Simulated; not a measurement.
All numbers below come from an electronic-structure code, DFT PBE, scalar-relativistic, plane waves, PAW. Settings: cutoff 420 eV, Γ-centred meshes spaced at most about 0.3 Å⁻¹, and about 0.25 Å⁻¹ or finer for metals (2π included), Gaussian smearing. No spin polarisation.

Each guess is relaxed in cell and atoms at zero pressure, on a coarse mesh first where it starts far from rest and then on a converged one. The steps can't lower the symmetry of the start, but it can rise. Energies are static (0 K, no zero-point motion).

Two unrelaxed guesses for Ti2AlN3:

A. (collinear spin from parallel moments)

```
Ti Al N
1.0
     4.83952    0.00000    0.00000
    -2.41976    4.19115    0.00000
     0.00000    0.00000    3.75926
Ti Al N
2 1 3
Direct
  0.66667 0.33333 0.00000
  0.33333 0.66667 0.00000
  0.00000 0.00000 0.00000
  0.50000 0.00000 0.50000
  0.50000 0.50000 0.50000
  0.00000 0.50000 0.50000
```

B. (collinear spin from parallel moments)

```
Ti Al N
1.0
    -1.64108    1.64108    6.96250
     1.64108   -1.64108    6.96250
     1.64108    1.64108   -6.96250
Ti Al N
2 1 3
Direct
  0.83333 0.83333 0.00000
  0.16667 0.16667 0.00000
  0.50000 0.50000 0.00000
  0.00000 0.00000 0.00000
  0.66667 0.66667 0.00000
  0.33333 0.33333 0.00000
```

Question: Which guess leads to the lower structure, and by how much?

Answer: B ends lower, by 0.74 eV/atom. A: P6/mmm at 12.7 Å³/atom → P6/mmm at 11.4 Å³/atom; B: I4/mmm at 12.5 Å³/atom → I4/mmm at 9.3 Å³/atom. Counting N atoms around Al and Ti (those within 1.25 times the shortest such distance or 1.15 times the sum of covalent radii, 1.27 where that leaves under three; the shortest distance is added where it exceeds 1.18 times the sum of covalent radii), the end of A has Ti 6, Al 12 from 3.0 Å and the end of B has Ti 6, Al 6. End of A. Conventional cell: a = 5.371 Å, c = 2.728 Å. Ti has 6 N at 2.06 Å, 2 Ti at 2.73 Å, 3 Ti at 3.10 Å and 3 Al at 3.10 Å; Al has 2 Al at 2.73 Å, 12 N at 3.01 Å and 6 Ti at 3.10 Å; N is surrounded by 4 Ti at 2.06 Å, 6 N at 2.69–2.73 Å and 4 Al at 3.01 Å. End of B. Conventional cell: a = 2.945 Å, c = 12.820 Å. Ti has 6 N at 2.09–2.19 Å, 8 Ti at 2.91–2.95 Å and 4 Al at 3.02 Å; Al has 6 N at 2.05–2.08 Å, 4 Al at 2.95 Å and 8 Ti at 3.02 Å; N on a site of symmetry 4mm is surrounded by 1 Al at 2.05 Å and 5 Ti at 2.09–2.17 Å; 1 more site not described.

Ends held by symmetry can be saddle points. Neither end is the lowest form computed: that has Ti and Al ordered on rock salt sites, space group P-3m1 (No. 164) and lies 24 meV/atom below the better end. Some types were kept out of the candidates beforehand, so the set may lack a known form.
